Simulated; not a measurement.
Computed with DFT PBE, scalar-relativistic, plane waves, PAW. Several structures of LaY3O6 were relaxed, and the powder pattern of one of them was computed from 10° to 70° in 2θ (λ = 1.5406 Å; lines under 1 % are left out).

Cu Kα1 powder pattern (kinematic, no thermal factors).
2θ (°) (relative intensity): 14.21 (1), 16.86 (100), 22.12 (3), 28.64 (14), 29.43 (60), 32.82 (1), 33.42 (19), 34.11 (3), 41.53 (65), 45.12 (24), 45.66 (15), 52.20 (12), 54.79 (9), 59.30 (5), 60.62 (20), 61.06 (13), 62.13 (5), 63.84 (5), 67.58 (11), 68.81 (8)

Question: Which structure gives it?
A.

Space group P1 (No. 1). a = 4.227 Å, b = 4.387 Å, c = 9.132 Å, α = 82.29°, β = 79.99°, γ = 88.11°
| atom | site | symmetry | x | y | z |
| --- | --- | --- | --- | --- | --- |
| La | 1a | 1 | 0.8620 | 0.1209 | 0.2981 |
| Y | 1a | 1 | 0.6433 | 0.2929 | 0.7988 |
| Y | 1a | 1 | 0.4579 | 0.7137 | 0.0885 |
| Y | 1a | 1 | 0.2507 | 0.8842 | 0.6108 |
| O | 1a | 1 | 0.9326 | 0.6572 | 0.1766 |
| O | 1a | 1 | 0.1772 | 0.3675 | 0.7059 |
| O | 1a | 1 | 0.5395 | 0.2210 | 0.0528 |
| O | 1a | 1 | 0.7632 | 0.0561 | 0.5619 |
| O | 1a | 1 | 0.3458 | 0.9022 | 0.3644 |
| O | 1a | 1 | 0.5279 | 0.7843 | 0.8421 |

B.

Space group P-6m2 (No. 187). a = 6.065 Å, b = 6.065 Å, c = 6.228 Å, α = 90.00°, β = 90.00°, γ = 120.00°
```
atom  site  symmetry       x       y       z
  La    1e      -6m2  0.6667  0.3333  0.0000
   Y    1c      -6m2  0.3333  0.6667  0.0000
   Y    1d      -6m2  0.3333  0.6667  0.5000
   Y    1f      -6m2  0.6667  0.3333  0.5000
   O    6n       .m. 0.4963  0.5037  0.7432
```

C.

Space group P3m1 (No. 156). a = 3.743 Å, b = 3.743 Å, c = 11.940 Å, α = 90.00°, β = 90.00°, γ = 120.00°
```json
{"atom": "La", "site": "1a", "symmetry": "3m.", "x": "0.0000", "y": "0.0000", "z": "0.3805"}
{"atom": "Y", "site": "1a", "symmetry": "3m.", "x": "0.0000", "y": "0.0000", "z": "0.8781"}
{"atom": "Y", "site": "1c", "symmetry": "3m.", "x": "0.6667", "y": "0.3333", "z": "0.1202"}
{"atom": "Y", "site": "1c", "symmetry": "3m.", "x": "0.6667", "y": "0.3333", "z": "0.6365"}
{"atom": "O", "site": "1a", "symmetry": "3m.", "x": "0.0000", "y": "0.0000", "z": "0.1641"}
{"atom": "O", "site": "1a", "symmetry": "3m.", "x": "0.0000", "y": "0.0000", "z": "0.6811"}
{"atom": "O", "site": "1c", "symmetry": "3m.", "x": "0.6667", "y": "0.3333", "z": "0.3130"}
{"atom": "O", "site": "1c", "symmetry": "3m.", "x": "0.6667", "y": "0.3333", "z": "0.8256"}
{"atom": "O", "site": "1b", "symmetry": "3m.", "x": "0.3333", "y": "0.6667", "z": "0.9933"}
{"atom": "O", "site": "1b", "symmetry": "3m.", "x": "0.3333", "y": "0.6667", "z": "0.5077"}
```

Answer: B. Its strongest line, at 2θ = 16.86°, has d = λ/(2 sin θ) = 5.253 Å and is the (1 0 0) reflection of the conventional P-6m2 cell with a = 6.065 Å, c = 6.228 Å. The others have their strongest lines at 26.7° (A); 31.4° (C).

The cells needn't be stable.
